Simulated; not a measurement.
Relaxing ruthenium (diamond)

Level of theory: DFT, BLYP, plane waves (420 eV) with PAW, scalar-relativistic. The PAW files were generated under PBE, with cores re-solved for the functional.

k-point mesh 10×10×10, Fermi-Dirac smearing 0.1 eV, no spin polarisation. Cell and atoms relax.

Starting structure:

```xyz
2
Lattice="0.0000 2.6352 2.6352 2.6352 0.0000 2.6352 2.6352 2.6352 0.0000" Properties=species:S:1:pos:R:3 pbc="T T T"
Ru    0.6588    0.6588    0.6588
Ru    4.6115    4.6115    4.6115
```

The pressure at the start is 30.3 GPa. By how much does the volume change?

From 18.30 to 21.23 Å³ per atom, 16.0 %. The final cell has a = 5.538 Å.

How much energy does the relaxation gain?

240.6 meV per atom.

Cost: the BLYP relaxation behind this (2 atoms in its input) took 3.5 s of wall time on 2 threads of Intel Xeon 6975P-C (Granite Rapids). The host was shared, and the program was a development build.
